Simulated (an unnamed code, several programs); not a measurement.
AlBAs2, ordered on the zincblende lattice (P-4m2) with 4 atoms a cell, relaxed with PBE in the unnamed code (plane waves, PAW): space group P-4m2 (No. 115), tetragonal; a = 3.683 Å, c = 5.452 Å in the conventional setting, 18.49 Å³ an atom. Around B lie 4 As at 2.17 Å; around As lie 2 B at 2.17 Å and 2 Al at 2.42 Å; around Al lie 4 As at 2.42 Å. The cell was then scaled with its shape and fractional coordinates held, which makes it stiffer than a relaxed compression. No spin polarisation. The prototype was imposed, so other structures may be more stable.

| V (Å³/atom) | E (meV/atom) |
| --- | --- |
| 17.379 | 20.76 |
| 18.489 | 0.00 |
| 19.043 | 4.42 |
| 19.598 | 16.82 |

(1) Pass a cubic E = c₀ + c₁u + c₂u² + c₃u³, with u = V − 18.627 Å³, through these points.

(2) Where is the minimum, and what bulk modulus follows?

(3) Predict the energy and the pressure at the withheld volume, 17.934 Å³.

Results:

(1) c₀ = 0.28, c₁ = +4.082, c₂ = 14.687, c₃ = -1.3889 (meV and Å³).

(2) dE/du = 0 at u = -0.136, so V₀ = 18.49 Å³. B = V₀ d²E/dV² = 18.49 × (2c₂ + 6c₃u) = 18.49 × 30.510 = 564 meV/Å³, and 1 meV/Å³ is 0.16022 GPa: 90 GPa. A third-order Birch-Murnaghan fit to all five points gives 18.49 Å³ and 90 GPa.

(3) With u = -0.693: E ≈ 4.97 meV and P = −dE/dV ≈ +2.93 GPa. The run gives 4.91 meV and, from its stress, +2.92 GPa.

Run times: 5 of the runs behind this (PBE single point; inputs of 4 atoms) took 1.4 to 1.9 s of wall time each (median 1.6 s), on 2 threads of Intel Xeon 6975P-C (Granite Rapids). Launch command: `dft run input.yaml --threads 2 --pin off --max-ram 2764MiB --backend cpu --events-out ev --progress --plain --runs-dir out`. The hosts were shared, and the unnamed code was a development build.
